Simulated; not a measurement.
## What DFT gives for YGeAu

```xyz
6
Lattice="2.2603 3.9150 0.0000 -2.2603 3.9150 0.0000 0.0000 0.0000 7.1899" Properties=species:S:1:pos:R:3 pbc="T T T"
Ge    0.0002    5.2199    3.3972
Ge    0.0002    2.6101    6.9921
Y     0.0000    0.0000    1.7960
Y     0.0000    0.0000    5.3910
Au    0.0002    5.2199    0.5033
Au    0.0002    2.6101    4.0983
```

Single point with r2SCAN, no spin polarisation. Cutoff 500 eV, PAW datasets, 7×7×4 Γ-centred k mesh, cold filling (width 0.0734 eV).

Question: Is there a gap?

Answer: It is a metal, with about 0.92 states/eV a cell as the mean within 0.25 eV of the Fermi level, mostly Y d (58 %) and Ge p (19 %).

Question: Which atom feels the largest force, and which way?

Answer: The largest is on Y4 (and as large on other atoms): 0.45 eV/Å, components (0.00, 0.00, 0.45). It makes 116° with the line to a nearest neighbour, Au6 at 2.91 Å.

Question: What do density and ELF say about some of the short contacts?

Answer: Ge–Au at 2.70 Å: least valence density 0.36 e/Å³ and ELF 0.41 there. Y–Au at 2.91 Å: least valence density 0.24 e/Å³ and ELF 0.20 there. Ge–Y at 3.06 Å: least valence density 0.16 e/Å³ and ELF 0.14 there. These are pseudo-fields; inside the PAW spheres they differ from the all-electron ones.

Question: Is the cell too large or too small?

Answer: The pressure is -1.4 GPa (compression positive), so with the atoms held at these fractions the cell would first shrink. The principal stresses -2.4, -2.4, 0.7 GPa differ, so its shape would change too.

Question: Give the Bader charges.

Answer: Bader charges in e: Y +1.75, Ge -0.54, Au -1.21. In the mean Y gives up most and Au takes most.

Origin: a known structure type with other elements, at an estimated volume, so it need not be a known compound.

Run time: the run behind this (6 atoms in its input) took 86 s of wall time on one thread (processor not recorded). The program was a development build.
